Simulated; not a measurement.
An input:

```yaml
crystal:
  lattice:
    - [3.2720785526, 0.0, 0.0]
    - [0.0, 3.2720785526, 0.0]
    - [0.0, 0.0, 3.2720785526]
  atoms:
    - { symbol: "Y", position: [0.0, 0.0, 0.0] }
hamiltonian:
  xc: pbe
  pseudopotentials:
    kind: paw
    paw:
      "Y": "pseudopotentials/Y.paw"
basis:
  ecutwfc: 420
  fft_grid_basis: typed
kpoints:
  mp_grid: { grid: [5, 5, 5], shift: [0, 0, 0] }
magnetization:
  spin_polarized: false
scf:
  occupations: { method: fermi_dirac, width: 0.1 }
```

and its output:

```
Engine: dft, aarch64-unknown-linux-gnu
Pseudopotentials: kind: paw
Pseudopotential: Y, paw, valence charge 11, recommended cutoff 420 eV (normal) 
Functional definition: PBE
  parameter kappa = 0.804
  parameter beta = 0.06672455060314922
  exchange = pbe_x(kappa = kappa, mu = beta*pi^2/3)
  correlation = pbe_c(beta = beta)
Crystal: 1 atoms, lattice volume = 35.033 Å³
Basis set: ecut = 420 eV, 691 PW (Γ)
Bands: 10, of which v1, the nominal top of the filled ones, is band 6 counted from 1 (5 counted from 0)
Symmetry: 48 space group operations
Space group: Pm-3m (ITA 221), of the structure as read, at distance tolerance 3.3e-5 Å
k-points: 10 of 125
Non-local potential: Y, projectors of the file, l = 0: 3, l = 1: 2, l = 2: 2, l = 3: 1
PAW form: soft (Blöchl's): semilocal exchange-correlation on the pseudo side does not see the compensation charge
PAW one-centre angular grid: Y, 590 points (default); XC on 64 Gauss nodes
Initial density: superposition of atomic densities (neutral atoms: chi_scale 0, normalization atom), corrected by the library's trained network
Initial wavefunctions: pseudopotential atomic-orbital guess
Functional: x = pbe(κ = 0.804, μ = 0.2195149727645171), c = pbe(β = 0.06672455060314922)
SCF iter   1: F=—  HF=-3847.930541 eV  |F-HF|=—  |Δ(HF+E_count)|=         —  Δρ=4.67e-3  dr2=1.22e-2  ethr=1.77e-3  ⟨swp⟩=5.1  Hψ=583  notcnv=0
SCF iter   2: F=—  HF=-3847.928591 eV  |F-HF|=—  |Δ(HF+E_count)|=   1.95e-3  Δρ=3.02e-3  dr2=5.52e-3  ethr=1.11e-4  ⟨swp⟩=1.0  Hψ=180  notcnv=0
SCF iter   3: F=—  HF=-3847.927082 eV  |F-HF|=—  |Δ(HF+E_count)|=   1.51e-3  Δρ=4.16e-4  dr2=3.81e-5  ethr=5.02e-5  ⟨swp⟩=2.0  Hψ=120  notcnv=0
SCF iter   4: F=—  HF=-3847.927089 eV  |F-HF|=—  |Δ(HF+E_count)|=   6.93e-6  Δρ=2.38e-4  dr2=2.34e-5  ethr=3.47e-7  ⟨swp⟩=2.0  Hψ=163  notcnv=0
SCF iter   5: F=—  HF=-3847.927079 eV  |F-HF|=—  |Δ(HF+E_count)|=   1.02e-5  Δρ=4.06e-5  dr2=5.06e-7  ethr=2.12e-7  ⟨swp⟩=2.6  Hψ=156  notcnv=0
SCF iter   6: F=-3847.927079 eV  HF=-3847.927079 eV  |F-HF|=7.32e-11  |Δ(HF+E_count)|=   2.20e-7  Δρ=1.16e-6  dr2=2.85e-10  ethr=9.09e-10  ⟨swp⟩=2.5  Hψ=206  notcnv=0
SCF 1 converged in 6 iterations: F = -3847.927079 eV  dr2 = 2.85e-10
SCF converged after 6 iterations
Free energy (F): -3847.927079 eV
Harris-Foulkes:  -3847.927079 eV  (|F-HF|=7.32e-11)
Internal energy: -3847.851210 eV  (E = F + TS)
E sigma→0 (E₀):  -3847.889144 eV
Entropy (-TS):   -0.075869 eV (-75.869 meV/atom)
Fermi energy:    8.607542 eV
--- Per-component energies (eV) ---
  E_band       = -131.830021
  E_kinetic    = 305.007856
  E_local      = -664.032481  (includes V_loc(G=0)·N_el)
  E_nonlocal   = 50.638295
  E_hartree    = 214.059837
  E_xc         = -172.620818
  E_vxc        = -198.158730  (∫ρ·V_xc dr)
  E_paw        = -2825.484168  (= ΣΔE_a)
  E_vpaw       = -53.404270  (= ΣTr[D̂ρ^β])
  E_aug_tail   = 0.000003  (compensation charges beyond the density's cutoff)
  E_ewald      = -755.419734
  E_smearing   = -0.075869  (= −TS)
  E_closure    = -0.000000  (closes the sum)
  Σ components = -3847.927079   (vs F -3847.927079, Δ=0.00e0)
```

Launched by

```sh
dft run input.yaml --threads 4 --pin off --max-ram 8192MiB --backend cpu --events-out ev --progress --plain --runs-dir out
```

On 4 threads of Arm Neoverse V1 (shared host) this took about 0.25 s of wall time and 0.49 s of CPU time, with 0.25 GiB at the peak.
